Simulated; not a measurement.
Energy ranking of HfB5 structures

Theory: DFT PBE, scalar-relativistic, plane waves, PAW. Settings: cutoff 420 eV, Γ-centred meshes spaced at most about 0.3 Å⁻¹, and about 0.25 Å⁻¹ or finer for metals (2π included), Gaussian smearing. No spin polarisation.

The zero of energy is the elements' standard structures at the same level; no fitted shifts are applied.

All energies are static (0 K, no zero-point motion). Only the structures computed here compete, so a lower one can exist. Spin–orbit coupling, which can matter for Hf, is left out.

Invented guesses were relaxed alike, and ends that match in structure were merged. ΔE counts from the first row. Coordination counts B atoms around Hf (those within 1.25 times the shortest such distance or 1.15 times the sum of covalent radii; a plus sign parts nearer from farther groups). The ends were matched against large subsets of the Crystallography Open Database and the Materials Project, so a missing match doesn't prove that a structure is unreported.

| # | reached from | type and space group | atoms | Å³/atom | coordination | ΔE (meV/atom) | gap on mesh (eV) | in databases |
| --- | --- | --- | --- | --- | --- | --- | --- | --- |
| 1 | MgIn5 type (P-6m2) | P-6m2 (No. 187) | 6 | 8.9 | Hf 8 | 0 | 0.00 | no match |
| 2 | HoNi5 type (P6/mmm) | CaCu5, P6/mmm (No. 191) | 6 | 8.0 | Hf 18 | 594 | 0.00 | no match |
| 3 | ZrNi5 type (F-43m) | F-43m (No. 216) | 6 | 8.7 | Hf 16 | 921 | 0.00 | no match |
| 4 | random cell | P4/mmm (No. 123) | 6 | 12.3 | Hf 2+8 | 962 | 0.00 | no match |
| 5 | random cell | P6/mmm (No. 191) | 6 | 9.0 | Hf 6 | 1025 | 0.00 | no match |
| 6 | random cell | F-43m (No. 216) | 6 | 19.2 | Hf 4 | 2027 | 0.00 | no match |

The lowest: Space group P-6m2 (No. 187), hexagonal, a = 3.001 Å, c = 6.836 Å. Hf is surrounded by 8 B at 2.46–2.49 Å and 6 Hf at 3.00 Å; B on a site of symmetry 3m is surrounded by 1 B at 1.63 Å, 3 B at 1.86 Å and 3 Hf at 2.49 Å; B on a second site of symmetry 3m is surrounded by 7 B at 1.86–1.98 Å and 1 Hf at 2.46 Å; B on a site of symmetry -6m2 has 2 B at 1.63 Å and 6 B at 1.98 Å. Its energy over the elements is −0.12 eV/atom. A negative formation energy is needed for stability but isn't enough: competing phases decide. An observed structure of this formula, if there is one, may be missing.

```yaml
crystal:
  lattice:
    - [3.00057, 0.00000, 0.00000]
    - [-1.50029, 2.59857, 0.00000]
    - [0.00000, 0.00000, 6.83590]
  atoms:
    - { symbol: Hf, position: [0.66667, 0.33333, 0.50000] }
    - { symbol: B, position: [0.00000, 0.00000, 0.76114] }
    - { symbol: B, position: [0.66667, 0.33333, 0.85941] }
    - { symbol: B, position: [0.00000, 0.00000, 0.00000] }
    - { symbol: B, position: [0.66667, 0.33333, 0.14059] }
    - { symbol: B, position: [0.00000, 0.00000, 0.23886] }
```

The second: Space group P6/mmm (No. 191), hexagonal, a = 4.331 Å, c = 2.942 Å. Hf has 18 B at 2.50–2.62 Å and 2 Hf at 2.94 Å; B on a site of symmetry -6m2 is surrounded by 6 B at 1.93 Å, 3 B at 2.50 Å and 3 Hf at 2.50 Å; around B on a site of symmetry mmm lie 4 B at 1.93 Å, 4 B at 2.17 Å and 4 Hf at 2.62 Å. Counting B atoms around Hf, the first has Hf 8 and the second has Hf 18. The first holds B–B nets (shortest 1.63 Å); the second holds B–B bonds in all directions (shortest 1.93 Å). Cells relaxed within their symmetry can be saddle points. Some types were kept out of the candidates beforehand, so the set may lack a known form.
